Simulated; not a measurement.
Al2CoO4: Contact hyperfine fields

Cell: a Materials Project structure (computed, not necessarily an observed phase), its atoms then relaxed with PBE in this cell.

```cif
data_structure
_symmetry_space_group_name_H-M 'P 1'
_symmetry_Int_Tables_number 1
_cell_length_a 5.7137
_cell_length_b 5.7137
_cell_length_c 5.7137
_cell_angle_alpha 60.000
_cell_angle_beta 60.000
_cell_angle_gamma 60.000
_cell_volume 131.90
loop_
_atom_site_label
_atom_site_type_symbol
_atom_site_fract_x
_atom_site_fract_y
_atom_site_fract_z
_atom_site_occupancy
Al1 Al 0.12500 0.62500 0.12500 1
Al2 Al 0.62500 0.12500 0.12500 1
Al3 Al 0.12500 0.12500 0.62500 1
Al4 Al 0.12500 0.12500 0.12500 1
Co5 Co 0.50000 0.50000 0.50000 1
Co6 Co 0.75000 0.75000 0.75000 1
O7 O 0.88901 0.33297 0.88901 1
O8 O 0.36099 0.36099 0.36099 1
O9 O 0.88901 0.88901 0.33297 1
O10 O 0.33297 0.88901 0.88901 1
O11 O 0.91703 0.36099 0.36099 1
O12 O 0.36099 0.36099 0.91703 1
O13 O 0.88901 0.88901 0.88901 1
O14 O 0.36099 0.91703 0.36099 1
```

Atom numbers follow the list; atoms alike are taken as one site, whose name carries the number of the first.

The numbers come from a DFT calculation (PBE+U (U = 3.4 eV on Co d), plane waves and PAW, scalar-relativistic, collinear spin, 420 eV cutoff, Γ-centred 7×7×7 k-points, Fermi–Dirac smearing 0.02 eV). Start moments as typed (μB): 0 0 0 0 3 -3 0 0 0 0 0 0 0 0 by atom.

B_c = (2μ₀/3)μB(ρ↑ − ρ↓), with the spin density averaged over the Thomson radius around the nucleus, 7.77 T per e/Å³, positive along the up direction of the run. The valence column is what the valence and semicore waves of the PAW files give as listed; the rest comes from solving these waves and the inner shells again in each spin's potential.

(1) What moments and contact fields does each site carry?

Results:

(1) The cell's net moment is 0.00 μB. One atom of each set is listed; on Co and O some atoms of the set carry the same values with the opposite sign.

```
site  atom  m (μB)  B_c (T)  valence column (T)  rest (T)
  Al     1    0.00      0.0                 0.0       0.0
  Co     5    2.43    -19.2                32.5     -51.8
   O     7   -0.05     -3.0                -3.5       0.5
```

On Co the field amounts to -7.9 T per μB of the site's moment: core polarisation sets it against the moment.

At this cell the PBE+U pressure is 8 GPa, so with PBE+U the cell would grow if it were relaxed. The entry's cell may itself be off. The magnetic order is the one that the run reached from its start moments, not necessarily the measured one. Semilocal functionals underestimate core polarisation, so for a given moment the contact field on a magnetic ion comes out too small, by up to a factor of two. Orbital and dipolar fields are left out; they are small for half-filled shells and for d³ or d⁸ ions in regular octahedra, but can rival the contact field on other open-shell ions. The positions come from a relaxation that may have had another order of the moments. The zeros on Al can come from up and down neighbours that cancel in this order.

Hardware: 4 threads of Arm Neoverse N1 (aarch64; 36 cores open to the job, memory cap 10.0 GiB, no GPU), a shared host with a load of 0.9 a core. Wall time 58 s, CPU time 3.7 min, peak memory 1.6 GiB.
